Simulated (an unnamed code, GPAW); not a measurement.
# Ballistic transport through benzoquinonedithiol between two Au chains, from relaxation to T(E)

How well does benzoquinonedithiol between two Au chains conduct once its atoms have relaxed, and how much do cheaper levels lose?

Main program and level: GPAW 26.7.0 and the unnamed code; unnamed-code plane waves; relaxation of the junction with the lead ends held; PAW set soft_1, in the first sound run; inputs show where later runs differ.

This is a report of a sequence of runs, with most program output left out.

## 1. The starting structure

The cell holds 24 atoms: 12 Au, 2 S, 2 H, 6 C and 2 O. Cell: a = 11.831 Å, b = 9.000 Å, c = 37.940 Å, α = 90.0°, β = 90.0°, γ = 90.0°. Regions: left lead, 6 atoms (6 Au); channel, 12 atoms (2 S, 2 H, 6 C and 2 O); right lead, 6 atoms (6 Au). Vacuum lies along a and b. The structure is stacked along c, and the current runs across the ab planes.

## 2. Relaxation

Transmission follows bond lengths closely, so the atoms between the held lead ends are relaxed first, from a slightly shaken start that lets symmetry break.

input.yaml

```yaml
crystal:
  lattice:
    - [11.8306257858, 0.0, 0.0]
    - [0.0, 9.0, 0.0]
    - [0.0, 0.0, 37.9400066722]
  atoms:
    - { symbol: Au, position: [0.5, 0.5, 0.0342646223] }
    - { symbol: Au, position: [0.5, 0.5, 0.102793867] }
    - { symbol: Au, position: [0.5, 0.5, 0.1713231117] }
    - { symbol: Au, position: [0.5, 0.5, 0.2398523563] }
    - { symbol: Au, position: [0.5034252135, 0.5011436353, 0.307461999] }
    - { symbol: Au, position: [0.4995255894, 0.4988684513, 0.376730817] }
    - { symbol: S, position: [0.3790010278, 0.4957355395, 0.4264309934] }
    - { symbol: H, position: [0.6121407509, 0.4993706909, 0.4451926556] }
    - { symbol: C, position: [0.4498588102, 0.4976955604, 0.4670639561] }
    - { symbol: C, position: [0.561886692, 0.4968174906, 0.4676066744] }
    - { symbol: C, position: [0.3761841465, 0.5014464052, 0.4973494629] }
    - { symbol: O, position: [0.2759281503, 0.4940975602, 0.4994655521] }
    - { symbol: O, position: [0.7259794684, 0.5045207554, 0.500839819] }
    - { symbol: C, position: [0.6163974726, 0.4954338865, 0.5013977081] }
    - { symbol: C, position: [0.4440202408, 0.5019054532, 0.5334642794] }
    - { symbol: C, position: [0.5495984842, 0.4982274874, 0.5340714616] }
    - { symbol: H, position: [0.3879644978, 0.4981169999, 0.5552786564] }
    - { symbol: S, position: [0.6266229613, 0.497090932, 0.5743074278] }
    - { symbol: Au, position: [0.4965907369, 0.4992142275, 0.6237450026] }
    - { symbol: Au, position: [0.5030240432, 0.4953609332, 0.6896216341] }
    - { symbol: Au, position: [0.5, 0.5, 0.7601476437] }
    - { symbol: Au, position: [0.5, 0.5, 0.8286768883] }
    - { symbol: Au, position: [0.5, 0.5, 0.897206133] }
    - { symbol: Au, position: [0.5, 0.5, 0.9657353777] }
kpoints:
  mp_grid: { grid: [1, 1, 2] }
hamiltonian:
  xc: pbe
  pseudopotentials: { kind: paw, paw: { folder: soft_1 } }
scf:
  occupations: { method: fermi_dirac, width: 0.1 }
relax:
  f_tol: 0.03
  max_steps: 80
  constraints: [{ sites: [0, 1, 2, 3, 20, 21, 22, 23] }]
```

Command:

```bash
dft run input.yaml --threads 4 --pin off --max-ram 8192MiB --backend cpu --events-out ev --progress --plain --runs-dir out
```

The job ended after 5.2 min (4 threads of AMD EPYC 7B13 (Zen 3), shared host; peak memory 6 GiB; 20 min of CPU time).

The steps of the relaxation:

```tsv
step	energy less that of the first step (eV)	largest force component (eV/Å)
1	0.0000	7.1225
2	-1.1155	2.6056
3	-1.4579	0.9871
4	-1.6098	0.5211
5	-1.7019	0.3975
6	-1.7533	0.1880
7	-1.7680	0.0344
8	-1.7763	0.1528
9	-1.7824	0.1205
10	-1.7942	0.0656
11	-1.8048	0.0769
12	-1.8135	0.0798
13	-1.8209	0.1001
14	-1.8276	0.0667
15	-1.8317	0.0705
16	-1.8330	0.0611
17	-1.8339	0.0404
18	-1.8341	0.0321
19	-1.8342	0.0162
```

The atoms that moved most (Å):

```tsv
atom	dx	dy	dz	length
Au20	-0.274	-0.790	0.165	0.852
Au5	0.153	0.829	-0.053	0.845
Au19	0.324	0.027	0.233	0.400
Au6	-0.298	-0.013	-0.247	0.388
O12	-0.004	-0.175	-0.334	0.377
O13	-0.040	0.184	0.325	0.376
H17	-0.261	-0.150	-0.132	0.329
H8	0.240	0.167	0.117	0.315
```

This step gave:

- free energy: -162270.2774 eV
- smearing term TS: 0.5471 eV
- symmetry operations: 1

The relaxation lowered the energy of the cell by 1.83 eV.

## 3. Plane-wave reference (PBE)

Plane waves give the reference curve, free of the bias of atom-centred orbitals.

This step: unnamed-code plane waves; Landauer transmission by layers, zero bias; PAW set soft_1 (unnamed code).

input.yaml

```yaml
crystal:
  lattice:
    - [11.8306257858, 0.0, 0.0]
    - [0.0, 9.0, 0.0]
    - [0.0, 0.0, 37.9400066722]
  atoms:
    - { symbol: Au, position: [0.5, 0.5, 0.0342646223] }
    - { symbol: Au, position: [0.5, 0.5, 0.102793867] }
    - { symbol: Au, position: [0.5, 0.5, 0.1713231117] }
    - { symbol: Au, position: [0.5, 0.5, 0.2398523563] }
    - { symbol: Au, position: [0.5163577127, 0.5932979853, 0.3060600685] }
    - { symbol: Au, position: [0.4742945558, 0.4974684641, 0.3702115335] }
    - { symbol: S, position: [0.3853979425, 0.4825448425, 0.4235382745] }
    - { symbol: H, position: [0.6324005664, 0.5179699827, 0.4482845565] }
    - { symbol: C, position: [0.4577112402, 0.4942520952, 0.4632581004] }
    - { symbol: C, position: [0.5710702084, 0.5090809835, 0.469656047] }
    - { symbol: C, position: [0.3783071948, 0.4854014033, 0.4948128447] }
    - { symbol: O, position: [0.2756253461, 0.4746312291, 0.4906611132] }
    - { symbol: O, position: [0.722586474, 0.5250182092, 0.5093981406] }
    - { symbol: C, position: [0.6199109788, 0.5141064617, 0.5052506986] }
    - { symbol: C, position: [0.4271585534, 0.4903637336, 0.5304012971] }
    - { symbol: C, position: [0.540526166, 0.5052026839, 0.5368023684] }
    - { symbol: H, position: [0.3658855641, 0.4814453339, 0.551788644] }
    - { symbol: S, position: [0.6127752613, 0.5167099686, 0.5765298234] }
    - { symbol: Au, position: [0.5239763543, 0.5022648523, 0.6298790926] }
    - { symbol: Au, position: [0.4798338985, 0.4075972337, 0.6939686769] }
    - { symbol: Au, position: [0.5, 0.5, 0.7601476437] }
    - { symbol: Au, position: [0.5, 0.5, 0.8286768883] }
    - { symbol: Au, position: [0.5, 0.5, 0.897206133] }
    - { symbol: Au, position: [0.5, 0.5, 0.9657353777] }
kpoints:
  mp_grid: { grid: [1, 1, 2] }
hamiltonian:
  xc: pbe
  pseudopotentials: { kind: paw, paw: { folder: soft_1 } }
scf:
  occupations: { method: fermi_dirac, width: 0.1 }
output:
  transmission:
    leads: [[0, 1]]
    e_range: [-2, 2]
    de: 0.025
    kmesh: [1, 1]
    reduced_basis: true
  write_potential: true
  write_density: true
  volumetric_format: npy
  elf: true
```

It took 66 min on 4 threads; peak memory 6.6 GiB; 3.5 h of CPU time.

This step gave:

- free energy: -162270.2772 eV
- lead level: 0 eV from the Fermi level
- transmission at the Fermi level (one spin): 0.3040
- open channels of the lead at the Fermi level (one spin): 1
- step of the potential along the lead: 49.5 meV
- offset of the lead: 0 Å
- filling of the lead less its bulk value, in size: 93.6 meV
- conductance: 0.3777 G₀

One spin. The transmission, zone mean by energy, zero at the Fermi level:

```tsv
energy (eV)	transmission, zone mean
-2.000	0.0199
-1.900	0.0248
-1.800	0.111
-1.700	0.0416
-1.600	0.0127
-1.500	0.00942
-1.400	0.0474
-1.300	0.0344
-1.200	0.0642
-1.125	0.932
-1.100	0.614
-1.000	0.122
-0.900	0.125
-0.800	0.143
-0.725	0.823
-0.700	0.134
-0.600	0.0917
-0.500	0.303
-0.400	1.23
-0.300	0.258
-0.200	0.250
-0.100	0.228
-0.025	0.860
0.000	0.304
0.100	0.0150
0.200	0.00272
0.300	7.5e-4
0.400	2.5e-4
0.500	9.3e-5
0.600	3.4e-5
0.700	1.1e-5
0.800	2.0e-6
0.900	5.8e-8
1.000	3.8e-6
1.100	1.7e-5
1.200	5.7e-5
1.300	2.1e-4
1.400	0.00131
1.500	0.292
1.600	0.00209
1.700	7.9e-4
1.800	5.1e-4
1.900	4.1e-4
2.000	3.8e-4
```

One spin. Open channels, zone mean against energy, zero at the Fermi level:

```tsv
energy (eV)	open channels, zone mean
-2.000	3
-1.900	3
-1.800	3
-1.700	3
-1.600	3
-1.500	3
-1.400	5
-1.300	5
-1.200	5
-1.100	5
-1.000	6
-0.900	4
-0.800	4
-0.700	4
-0.600	4
-0.500	4
-0.400	4
-0.300	4
-0.200	3
-0.100	1
0.000	1
0.100	1
0.200	1
0.300	1
0.400	1
0.500	1
0.600	1
0.700	1
0.800	1
0.900	1
1.000	1
1.100	1
1.200	1
1.300	1
1.400	1
1.500	1
1.600	1
1.700	1
1.800	1
1.900	1
2.000	1
```

Crystal 0, spin -, k parallel (0, 0); distinct values, listed up to 1.5 1/Å. Table of Im kz of the slowest decaying states by energy, zero at the Fermi level:

```tsv
energy (eV)	decay 1 (Å⁻¹)	decay 2 (Å⁻¹)	decay 3 (Å⁻¹)	decay 4 (Å⁻¹)
-2.0000	0.629	0.718	0.719	1.43
-1.7500	0.541	0.557	0.557	1.40
-1.5000	0.253	0.254	0.430	1.38
-1.2500	0.271	1.36	1.39	1.39
-1.0000	1.33	1.37	1.37	1.45
-0.7500	0.384	0.384	1.31	1.34
-0.5000	0.581	1.29	1.32	1.32
-0.2500	0.699	1.26	1.29	1.30
0.0000	0.119	0.120	0.245	0.784
0.2500	0.209	0.210	0.354	0.850
0.5000	0.262	0.262	0.434	0.903
0.7500	0.299	0.299	0.496	0.947
1.0000	0.326	0.326	0.547	0.985
1.2500	0.346	0.346	0.589	1.02
1.5000	0.359	0.359	0.625	1.04
1.7500	0.367	0.367	0.656	1.05
2.0000	0.369	0.370	0.682	1.03
```

Crystal 0, spin -, k parallel (0, 0). The Re kz of states that move upwards by energy, zero at the Fermi level:

```tsv
energy (eV)	channel 1 (Å⁻¹)	channel 2 (Å⁻¹)	channel 3 (Å⁻¹)	channel 4 (Å⁻¹)	channel 5 (Å⁻¹)	channel 6 (Å⁻¹)
-2.0000	-0.695	-0.694	0.644	-	-	-
-1.7500	-0.615	-0.615	0.679	-	-	-
-1.5000	-0.541	-0.541	0.716	-	-	-
-1.2500	-0.470	-0.469	0.505	0.505	0.757	-
-1.0000	-0.399	-0.398	0.201	0.805	0.885	0.885
-0.7500	-0.325	-0.325	0.394	0.866	-	-
-0.5000	-0.245	-0.244	0.515	0.953	-	-
-0.2500	-0.142	-0.141	0.603	1.14	-	-
0.0000	0.670	-	-	-	-	-
0.2500	0.721	-	-	-	-	-
0.5000	0.762	-	-	-	-	-
0.7500	0.797	-	-	-	-	-
1.0000	0.828	-	-	-	-	-
1.2500	0.856	-	-	-	-	-
1.5000	0.882	-	-	-	-	-
1.7500	0.907	-	-	-	-	-
2.0000	0.931	-	-	-	-	-
```

The electrostatic potential energy of an electron (with the applied field's), less the Fermi level, planar mean oscillates, so the rows of the table below give means over windows of 1 Å about each position, cut where the curve ends. Its first 14 maxima inside the range that stand out by 2 % of the span (Å: eV): 2.7: 6.15, 5.2: 6.13, 7.9: 6.11, 10.4: 6.00, 12.7: 5.89, 15.1: 5.76, 16.9: 5.44, 18.1: 4.83, 19.9: 4.83, 21.0: 5.44, 22.8: 5.76, 25.2: 5.89, 27.6: 6.00, 30.1: 6.11. Its first 14 minima: 1.3: 4.95, 3.9: 4.93, 6.5: 4.95, 9.0: 4.88, 11.6: 4.83, 14.1: 4.74, 16.2: 5.05, 17.8: 4.67, 19.0: 3.88, 20.3: 4.67, 21.8: 5.05, 23.9: 4.74, 26.4: 4.83, 28.9: 4.88.

The electrostatic potential energy of an electron (with the applied field's), less the Fermi level, planar mean by z; means over each step:

z (Å), electrostatic potential energy of an electron (with the applied field's), less the Fermi level, planar mean (eV) and a bar from the least value:
```
        0       6.03 ##############################
        1       5.21 #################
        2       5.62 #######################
        3       5.82 ###########################
        4       5.08 ###############
        5       5.96 #############################
        6       5.39 ####################
        7       5.38 ####################
        8       5.93 #############################
        9       5.02 ##############
       10       5.70 #########################
       11       5.39 ####################
       12       5.14 ################
       13       5.69 #########################
       14       4.87 ###########
       15       5.52 ######################
       16       5.15 ################
       17       5.24 #################
       18       4.73 #########
       19       4.18 
       20       4.75 #########
       21       5.26 #################
       22       5.17 ################
       23       5.50 #####################
       24       4.88 ###########
       25       5.72 #########################
       26       5.09 ###############
       27       5.46 #####################
       28       5.65 ########################
       29       5.04 ##############
       30       5.97 #############################
       31       5.32 ###################
       32       5.45 #####################
       33       5.92 ############################
       34       5.06 ##############
       35       5.87 ###########################
       36       5.55 ######################
       37       5.25 #################
```

The valence density, planar mean oscillates, so the rows of the table below give means over windows of 2.52 Å about each position, cut where the curve ends. Its maxima inside the range that stand out by 2 % of the span (Å: e/Å³): 1.3: 0.162, 3.9: 0.161, 6.5: 0.162, 9.0: 0.161, 11.6: 0.162, 14.1: 0.162, 19.0: 0.134, 23.9: 0.162, 26.4: 0.162, 28.9: 0.161, 31.4: 0.162, 34.1: 0.161, 36.6: 0.162. Its minima: 2.7: 0.0118, 5.2: 0.0114, 7.9: 0.0117, 10.4: 0.0126, 12.9: 0.0144, 15.1: 0.0224, 22.8: 0.0224, 25.0: 0.0144, 27.6: 0.0126, 30.1: 0.0117, 32.8: 0.0114, 35.3: 0.0118.

Valence density, planar mean against z; means over each step:

```tsv
z (Å)	valence density, planar mean (e/Å³)
1.26	0.0705
3.78	0.0704
6.30	0.0705
8.82	0.0704
11.34	0.0711
13.86	0.0720
16.38	0.0398
18.90	0.103
21.42	0.0424
23.94	0.0724
26.46	0.0712
28.98	0.0705
31.50	0.0706
34.02	0.0704
36.54	0.0706
```

ELF in the ca plane at fractional y = 0.494, with atoms of Au and S and C and O and H within 0.2 Å of it. It is the smooth field of the valence electrons, not physical close to the nuclei.

Values, 13 rows by 16 columns, each cell a mean:
```
0.00 0.00 0.00 0.00 0.00 0.00 0.00 0.00 0.00 0.00 0.00 0.00 0.00 0.00 0.00 0.00
0.00 0.00 0.00 0.00 0.04 0.09 0.06 0.01 0.00 0.00 0.00 0.00 0.00 0.00 0.00 0.00
0.00 0.00 0.00 0.01 0.19 0.64 0.61 0.12 0.14 0.08 0.00 0.00 0.00 0.00 0.00 0.00
0.01 0.01 0.11 0.50 0.15 0.72 0.76 0.23 0.78 0.41 0.04 0.05 0.01 0.01 0.02 0.05
0.11 0.11 0.20 0.99 0.61 0.51 0.49 0.38 0.62 0.57 0.25 0.21 0.09 0.11 0.11 0.21
0.33 0.33 0.09 0.54 0.49 0.63 0.70 0.62 0.55 0.55 0.53 0.34 0.27 0.29 0.24 0.45
0.59 0.43 0.43 0.48 0.60 0.22 0.56 0.58 0.27 0.35 0.58 0.33 0.40 0.40 0.30 0.63
0.48 0.43 0.50 0.68 0.63 0.59 0.58 0.73 0.28 0.19 0.33 0.20 0.34 0.34 0.23 0.39
0.23 0.31 0.73 0.59 0.31 0.57 0.37 0.91 0.61 0.03 0.10 0.07 0.18 0.18 0.09 0.16
0.03 0.12 0.69 0.30 0.66 0.75 0.44 0.20 0.23 0.00 0.01 0.01 0.05 0.05 0.01 0.02
0.00 0.01 0.10 0.02 0.36 0.57 0.36 0.02 0.00 0.00 0.00 0.00 0.00 0.00 0.00 0.00
0.00 0.00 0.00 0.00 0.02 0.05 0.04 0.01 0.00 0.00 0.00 0.00 0.00 0.00 0.00 0.00
0.00 0.00 0.00 0.00 0.00 0.00 0.00 0.00 0.00 0.00 0.00 0.00 0.00 0.00 0.00 0.00
```
Columns run along c (16.0 Å, from fractional 0.35 to 0.78 of the cell), rows up along a (11.8 Å). Atoms in or near the plane, at fractional coordinates: Au at (0.37, 0.47), S at (0.42, 0.39), C at (0.46, 0.46), C at (0.47, 0.57), C at (0.49, 0.38), O at (0.49, 0.28), C at (0.51, 0.62), C at (0.53, 0.43), C at (0.54, 0.54), H at (0.55, 0.37), Au at (0.63, 0.52), Au at (0.76, 0.50).

Electrostatic potential energy in the ca plane at fractional y = 0.494, with atoms of Au and S and C and O and H within 0.2 Å of it. With pseudopotentials it is smooth inside the atoms' cores, unlike the true potential.

Ten even steps from '0' (-49 eV) to '9' (2 eV), each cell a mean:
```
99999999999999999999999999999999999999999999
99999999999999999999999999999999999999999999
99999999999999999999999999999999999999999999
99999999999999999999999999999999999999999999
99999999999999999999999999999999999999999999
99999999999999999999999999854799999999999999
99999999999999999999999999611499999999999999
99999999999999999999988998722699986578999999
99999999999999999999845777300588730016888999
88999999999999999999874104301555620015754578
14788867899865679999984003777300264357400026
00588755788410037999985247888510488888400016
01589877887200016877760016887424799999731247
46899999998510137511351025455001689999987789
99999999999876787211057761004323469999999999
99999999999999998411278873026887468999999999
99999999999999999877899972038999999999999999
99999999999999999999999962039999999999999999
99999999999999999999999997689999999999999999
99999999999999999999999999999999999999999999
99999999999999999999999999999999999999999999
99999999999999999999999999999999999999999999
99999999999999999999999999999999999999999999
99999999999999999999999999999999999999999999
```
Columns run along c (16.0 Å, from fractional 0.24 to 0.67 of the cell; values clipped at the 3rd and 97th percentile), rows up along a (11.8 Å). Atoms in or near the plane, at fractional coordinates: Au at (0.37, 0.47), S at (0.42, 0.39), C at (0.46, 0.46), C at (0.47, 0.57), C at (0.49, 0.38), O at (0.49, 0.28), C at (0.51, 0.62), C at (0.53, 0.43), C at (0.54, 0.54), H at (0.55, 0.37), Au at (0.63, 0.52).

Valence density in the ca plane at fractional y = 0.494, with atoms of Au and S and C and O and H within 0.2 Å of it. It is the smooth field of the valence electrons, not physical close to the nuclei.

Ten steps, logarithmic in the rise over the least value, from '0' (0 e/Å³) to '9' (13 e/Å³), each cell a mean:
```
00000000000000000000000000000000000000000000
00000000000000000000000000000000000000000000
00000000000000000000000000000000000000000000
00000000000000000000000000000000000000000000
00000000000122100000000000000000000000000000
00000000002465310000000000000000000000000000
00000000013677521112110000000000000000000000
00000122113566421234431000000000000000000000
00001344434555322344443222110000000000000000
00001345555555544444443456531111100012332111
21000135554344555544444689863223321236776323
52111245653223565422224799963345543258998534
63333355553224565310112577742346643247997434
44444555555455555310001233321234432224664222
34433443455555555521000000000111211011221101
23444422246653334420000000000000000000000000
01233211367752111100000000000000000000000000
00111001368752000000000000000000000000000000
00000000135431000000000000000000000000000000
00000000011100000000000000000000000000000000
00000000000000000000000000000000000000000000
00000000000000000000000000000000000000000000
00000000000000000000000000000000000000000000
00000000000000000000000000000000000000000000
```
Columns run along c (16.0 Å, from fractional 0.39 to 0.81 of the cell), rows up along a (11.8 Å). Atoms in or near the plane, at fractional coordinates: S at (0.42, 0.39), C at (0.46, 0.46), C at (0.47, 0.57), C at (0.49, 0.38), O at (0.49, 0.28), C at (0.51, 0.62), C at (0.53, 0.43), C at (0.54, 0.54), H at (0.55, 0.37), Au at (0.63, 0.52), Au at (0.76, 0.50).

The largest of the program's own error estimates on the conductance is 238 %. T at the Fermi level is 0.304; the potential still steps by 49.5 meV from one lead period to the next, more than the program accepts for a lead, so the cell is too short for a firm reference, and the program's own error estimates apply.

[end of part 1 of 3]

[Logs are printed without paths, hosts, clocks, repeated set-up lines and the standing remarks that a program may print on its own settings, such as how far it seeks lower states.]

[Hosts, paths, dates, database ids (printed as entryN), source tags and the programs' standing remarks are cut or masked in the printed files.]
